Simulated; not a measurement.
Computed with an electronic-structure code, DFT PBE, scalar-relativistic, plane waves, PAW. All cells share a 420 eV cutoff and Γ-centred k meshes spaced at most about 0.3 Å⁻¹ (about 0.25 or finer for metals, 2π included). No spin polarisation.

These are static total energies at zero pressure.

Two relaxed structures of Si4C:

1.

```yaml
crystal:
  lattice:
    - [-3.97096, 3.97096, 2.52528]
    - [3.97096, -3.97096, 2.52528]
    - [3.97096, 3.97096, -2.52528]
  atoms:
    - { symbol: Si, position: [0.45168, 0.85669, 0.22836] }
    - { symbol: Si, position: [0.14331, 0.37167, 0.59499] }
    - { symbol: Si, position: [0.12166, 0.02667, 0.72836] }
    - { symbol: Si, position: [0.62833, 0.22333, 0.77164] }
    - { symbol: Si, position: [0.60669, 0.87833, 0.90501] }
    - { symbol: Si, position: [0.77667, 0.54832, 0.40501] }
    - { symbol: Si, position: [0.29832, 0.39331, 0.27164] }
    - { symbol: Si, position: [0.97333, 0.70168, 0.09499] }
    - { symbol: C, position: [0.75000, 0.25000, 0.50000] }
    - { symbol: C, position: [0.00000, 0.00000, 0.00000] }
```

2.

```yaml
crystal:
  lattice:
    - [3.19478, 0.00000, 0.00000]
    - [-1.59739, 2.76676, 0.00000]
    - [0.00000, 0.00000, 16.11332]
  atoms:
    - { symbol: Si, position: [0.33333, 0.66667, 0.00000] }
    - { symbol: Si, position: [0.33333, 0.66667, 0.14626] }
    - { symbol: Si, position: [0.33333, 0.66667, 0.39500] }
    - { symbol: Si, position: [0.33333, 0.66667, 0.60500] }
    - { symbol: Si, position: [0.33333, 0.66667, 0.85374] }
    - { symbol: Si, position: [0.66667, 0.33333, 0.30191] }
    - { symbol: Si, position: [0.66667, 0.33333, 0.50000] }
    - { symbol: Si, position: [0.66667, 0.33333, 0.69809] }
    - { symbol: C, position: [0.66667, 0.33333, 0.18319] }
    - { symbol: C, position: [0.66667, 0.33333, 0.81681] }
```

Problem. Which form is favoured at zero pressure, and by what margin per atom?

Solution. Cell 1 is lower, by 263 meV/atom. Cell 1 has Si and C ordered on diamond sites, space group I4_1/a (No. 88), 15.9 Å³/atom and a gap of 0.83 eV on its mesh; cell 2 has space group P-6m2 (No. 187), 14.2 Å³/atom and no gap. Counting Si atoms around C (those within 1.25 times the shortest such distance or 1.15 times the sum of covalent radii), cell 1 and cell 2 both have C 4. Cell 1 holds Si–Si bonds in all directions (shortest 2.34 Å); cell 2 holds Si–Si nets (shortest 2.36 Å). The lower one is the more open, so pressure narrows the difference. Even the lower one lies +0.10 eV/atom against the reference forms of the elements (uncorrected), so neither is stable at this level. Both come from invented guesses.

Kohn–Sham gaps at this level usually fall short of measured ones. Cells relaxed within their symmetry can be saddle points.
